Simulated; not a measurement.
All numbers below come from DFT PBE, scalar-relativistic, plane waves, PAW. All cells share a 420 eV cutoff and Γ-centred k meshes spaced at most about 0.3 Å⁻¹ (about 0.25 or finer for metals, 2π included). No spin polarisation in the final relaxations.

These are static total energies at zero pressure. All come from trial cells, and lower structures may exist.

Problem. Order these relaxed structures of Cd₂Se₃ by energy, lowest first, with the energy over the lowest of them.
A.

```xyz
5
Lattice="4.0028 0.0000 0.0000 -2.0014 3.4665 0.0000 0.0000 0.0000 8.7500" Properties=species:S:1:pos:R:3 pbc="T T T"
Cd    2.0014    1.1555    7.0238
Cd    0.0000    2.3110    1.7262
Se    2.0014    1.1555    3.2211
Se    0.0000    2.3110    5.5288
Se    0.0000    0.0000    0.0000
```

B.

```xyz
5
Lattice="5.2334 0.0000 0.0000 0.0000 5.2334 0.0000 0.0000 0.0000 5.2334" Properties=species:S:1:pos:R:3 pbc="T T T"
Cd    2.6167    2.6167    2.6167
Cd    0.0000    0.0000    0.0000
Se    2.6167    0.0000    0.0000
Se    0.0000    2.6167    0.0000
Se    0.0000    0.0000    2.6167
```

C.

```xyz
5
Lattice="4.1389 0.0000 0.0000 0.0000 4.1389 0.0000 0.0000 0.0000 10.0300" Properties=species:S:1:pos:R:3 pbc="T T T"
Cd    0.0000    0.0000    5.0150
Cd    2.0694    2.0694    5.0150
Se    0.0000    0.0000    0.0000
Se    0.0000    0.0000    2.3832
Se    0.0000    0.0000    7.6468
```

Solution. A (0 meV/atom), C (530 meV/atom), B (616 meV/atom). Forms: A P-3m1; C P4/mmm; B Pm-3m. Counting Se atoms around Cd (those within 1.25 times the shortest such distance or 1.15 times the sum of covalent radii; the shortest distance is added where it exceeds 1.18 times the sum of covalent radii; a slash parts the counts of unlike sites): A has Cd 6; C has Cd 2/8 from 3.9 Å; B has Cd 6/12 from 3.7 Å. C holds Se–Se units of three or more atoms (shortest 2.38 Å) (bonds between like non-metal atoms; other contacts aren't counted).

Weakly bound directions are ill-defined at this level, which has no dispersion term (P-3m1), and this can change margins and order among such cells. A magnetic state wasn't ruled out in cells without spin, among them P-3m1, P4/mmm, Pm-3m. Cells relaxed within their symmetry can be saddle points. Some types were kept out of the candidates beforehand, so the set may lack a known form.

Timing: 3 of the runs behind this (PBE cell relaxation; inputs of 5 atoms) took 24 s to 1.9 min of wall time each, on one thread of Intel Xeon Platinum 8488C (Sapphire Rapids). Launch command: `dft run input.yaml --threads 1 --pin off --max-ram 2560MiB --backend cpu --events-out ev --progress --plain --runs-dir out`. The hosts were shared, and the program was a development build.
